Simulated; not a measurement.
Method: DFT PBE, scalar-relativistic, plane waves, PAW. Several structures of Cd2Se3S were relaxed, and the powder pattern of one of them was computed from 10° to 70° in 2θ (λ = 1.5406 Å; lines under 1 % are left out).

Cu Kα1 powder pattern (kinematic, no thermal factors).
2θ (°) (relative intensity): 11.90 (19), 19.11 (100), 22.57 (31), 23.93 (5), 30.80 (21), 33.41 (14), 35.59 (30), 36.24 (20), 38.77 (17), 40.70 (33), 41.28 (37), 41.52 (17), 46.08 (44), 48.99 (2), 50.11 (3), 52.09 (17), 53.64 (3), 54.11 (9), 58.10 (4), 59.72 (2), 60.60 (1), 61.14 (6), 64.17 (10), 65.11 (21), 65.28 (5), 65.94 (3)

Question: Which structure gives it?
A.

```
Cd Se S
1.0
     3.05928    1.76628    4.69727
    -3.05928    1.76628    4.69727
     0.00000   -3.53255    4.69727
Cd Se S
2 3 1
Direct
  0.82123 0.82123 0.82123
  0.17877 0.17877 0.17877
  0.50000 0.50000 0.00000
  0.00000 0.50000 0.50000
  0.50000 0.00000 0.50000
  0.00000 0.00000 0.00000
```

B.

```
Cd Se S
1.0
     5.33068    0.00000    0.00000
    -2.66534    4.61650    0.00000
     0.00000    0.00000    5.69647
Cd Se S
2 3 1
Cartesian
  0.0000 3.0777 0.0000
  2.6653 1.5388 0.0000
  2.6653 0.0000 2.8482
  1.3327 2.3083 2.8482
  -1.3327 2.3083 2.8482
  0.0000 0.0000 0.0000
```

C.

```
Cd Se S
1.0
     5.27221    0.00000    0.00000
    -2.63610    4.56586    0.00000
     0.00000    0.00000    6.23460
Cd Se S
2 3 1
Cartesian
  0.0000 3.0439 2.5799
  2.6361 1.5220 3.6547
  1.3181 2.2829 0.0000
  2.6361 0.0000 0.0000
  -1.3181 2.2829 0.0000
  0.0000 0.0000 3.1173
```

D.

```
Cd Se S
1.0
     5.35940    0.00000    0.00000
    -2.67970    4.64138    0.00000
     0.00000    0.00000    7.43073
Cd Se S
2 3 1
Cartesian
  0.0000 0.0000 1.3452
  0.0000 0.0000 6.0856
  -1.2911 3.8396 3.7154
  0.0000 1.6035 3.7154
  1.2911 3.8396 3.7154
  2.6797 1.5471 0.0000
```

Answer: D. Its strongest line, at 2θ = 19.11°, has d = λ/(2 sin θ) = 4.641 Å and is the (1 0 0) reflection of the conventional P-6m2 cell with a = 5.359 Å, c = 7.431 Å. The others have their strongest lines at 35.0° (A); 37.2° (B); 37.0° (C).

The cells needn't be stable.
